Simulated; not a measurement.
input.yaml

```yaml
crystal:
  lattice:
    - [-4.608605834, 4.608827146, 2.5202677536]
    - [4.608827146, -4.608605834, 2.5202677536]
    - [4.6501308123, 4.6501308123, -2.5198624204]
  atoms:
    - { symbol: Rb, position: [0.9999991224, 8.776e-07, 0.0] }
    - { symbol: Rb, position: [0.7500008776, 0.2499991224, 0.5] }
hamiltonian:
  xc: r2scan
  pseudopotentials:
    kind: paw
    paw:
      Rb: "pseudopotentials/Rb.paw"
basis:
  ecutwfc: 500
  fft_grid_basis: typed
kpoints:
  mp_grid: { grid: [8, 8, 6], shift: [0, 0, 0] }
magnetization:
  spin_polarized: false
scf:
  occupations: { method: fermi_dirac, width: 0.1 }
  lower_state_search: "off"
output:
  stress: true
```

Output

```
Engine: dft, x86_64-unknown-linux-gnu
Pseudopotentials: kind: paw
Pseudopotential: Rb, paw, valence charge 9, recommended cutoff 500 eV (meta_gga) 
Functional definition: r2SCAN
  parameter k0 = 0.174
  parameter k1 = 0.065
  parameter a1 = 4.9479
  exchange = r2scan_x(k0 = k0, k1 = k1, a1 = a1)
  correlation = r2scan_c
Crystal: 2 atoms, lattice volume = 216.054 Å³
Basis set: ecut = 500 eV, 5453 PW (Γ), exchange–correlation on 216×216×216 points (64 copies of the dense FFT grid, shifted against one another)
Bands: 13, of which v1, the nominal top of the filled ones, is band 9 counted from 1 (8 counted from 0)
Symmetry: 4 space group operations
Space group: C2/c (ITA 15), of the structure as read, at distance tolerance 6.0e-5 Å
k-points: 114 of 384
Non-local potential: Rb, projectors of the file, l = 0: 3, l = 1: 2, l = 2: 2
PAW form: soft (Blöchl's): semilocal exchange-correlation on the pseudo side does not see the compensation charge
PAW frozen core: Rb, regenerated for the run's functional (the file was generated under x = pbe(κ = 0.804, μ = 0.2195149727645171), c = pbe(β = 0.06672455060314922))
PAW one-centre angular grid: Rb, 302 points (default); XC on 160 Gauss nodes
Initial density: superposition of atomic densities (neutral atoms: chi_scale 0, normalization atom), corrected by the library's trained network
Initial wavefunctions: pseudopotential atomic-orbital guess
Functional: x = r2scan, c = r2scan; τ floored in thin density (d = 2e-4 eV/Å³)
SCF iter   1: F=-6555.881668 eV  HF=-6555.870282 eV  |F-HF|=1.14e-2  |Δ(HF+E_count)|=         —  Δρ=2.20e-3  dr2=7.19e-3  dr2_τ=9.60e-4  ethr=1.77e-3  ⟨swp⟩=7.2  Hψ=10469  notcnv=0
SCF iter   2: F=-6555.885293 eV  HF=-6555.881356 eV  |F-HF|=3.94e-3  |Δ(HF+E_count)|=   1.11e-2  Δρ=1.44e-3  dr2=3.39e-3  dr2_τ=1.58e-4  ethr=4.00e-5  ⟨swp⟩=2.0  Hψ=4108  notcnv=0
SCF iter   3: F=-6555.886023 eV  HF=-6555.886083 eV  |F-HF|=6.01e-5  |Δ(HF+E_count)|=   4.73e-3  Δρ=3.97e-4  dr2=5.34e-4  dr2_τ=9.84e-5  ethr=1.89e-5  ⟨swp⟩=2.0  Hψ=3192  notcnv=0
SCF iter   4: F=-6555.886107 eV  HF=-6555.886084 eV  |F-HF|=2.34e-5  |Δ(HF+E_count)|=   5.40e-7  Δρ=1.58e-4  dr2=1.55e-4  dr2_τ=4.91e-6  ethr=2.97e-6  ⟨swp⟩=3.0  Hψ=2948  notcnv=0
SCF iter   5: F=-6555.886124 eV  HF=-6555.886149 eV  |F-HF|=2.51e-5  |Δ(HF+E_count)|=   6.49e-5  Δρ=9.02e-5  dr2=2.02e-5  dr2_τ=6.24e-6  ethr=8.62e-7  ⟨swp⟩=2.9  Hψ=2937  notcnv=0
SCF iter   6: F=-6555.886210 eV  HF=-6555.886210 eV  |F-HF|=5.47e-7  |Δ(HF+E_count)|=   6.13e-5  Δρ=2.39e-5  dr2=1.20e-6  dr2_τ=5.85e-7  ethr=1.12e-7  ⟨swp⟩=3.0  Hψ=2429  notcnv=0
SCF iter   7: F=-6555.886210 eV  HF=-6555.886210 eV  |F-HF|=6.14e-8  |Δ(HF+E_count)|=   1.91e-7  Δρ=3.23e-6  dr2=5.16e-8  dr2_τ=4.64e-10  ethr=5.56e-10  ⟨swp⟩=3.5  Hψ=6955  notcnv=0
SCF 1 converged in 7 iterations: F = -6555.886210 eV  dr2 = 5.16e-8
SCF converged after 7 iterations
Free energy (F): -6555.886210 eV
Harris-Foulkes:  -6555.886210 eV  (|F-HF|=6.14e-8)
Internal energy: -6555.826672 eV  (E = F + TS)
E sigma→0 (E₀):  -6555.856441 eV
Entropy (-TS):   -0.059538 eV (-29.769 meV/atom)
Fermi energy:    1.367076 eV
--- Per-component energies (eV) ---
  E_band       = -264.167019
  E_kinetic    = 382.010449
  E_local      = -1498.576555  (includes V_loc(G=0)·N_el)
  E_nonlocal   = 344.788955
  E_hartree    = 431.494094
  E_xc         = -245.650606
  E_vxc        = -297.025793  (∫ρ·V_xc dr)
  E_paw        = -5269.602370  (= ΣΔE_a)
  E_vpaw       = -74.997385  (= ΣTr[D̂ρ^β])
  E_aug_tail   = -0.000001  (compensation charges beyond the density's cutoff)
  E_vtau       = 16.642406  (kinetic-family band-sum trace: ∫τ·v_τ [+ j·A + Jᵃ·Aᵃ] dr)
  E_ewald      = -699.996784
  E_core_change = -0.293855  (= ΣΔE_core)
  E_smearing   = -0.059538  (= −TS)
  E_closure    = 0.000000  (closes the sum)
  Σ components = -6555.886210   (vs F -6555.886210, Δ=0.00e0)
--- Stress (GPa, compression-positive) ---
       -0.206114       0.012100      -0.005358
        0.012100      -0.206114      -0.005358
       -0.005358      -0.005358      -0.218521
  P = ⅓ Tr σ = -0.2103 GPa (-2.103 kbar)
```

Launched by

```sh
dft run input.yaml --threads 1 --pin off --max-ram 3584MiB --backend cpu --events-out ev --progress --plain --runs-dir out
```

On 1 thread of Intel(R) Xeon(R) Platinum 8259CL CPU @ 2.50GHz (Skylake/Cascade Lake) (shared host) this took about 66 s of wall time and 66 s of CPU time.
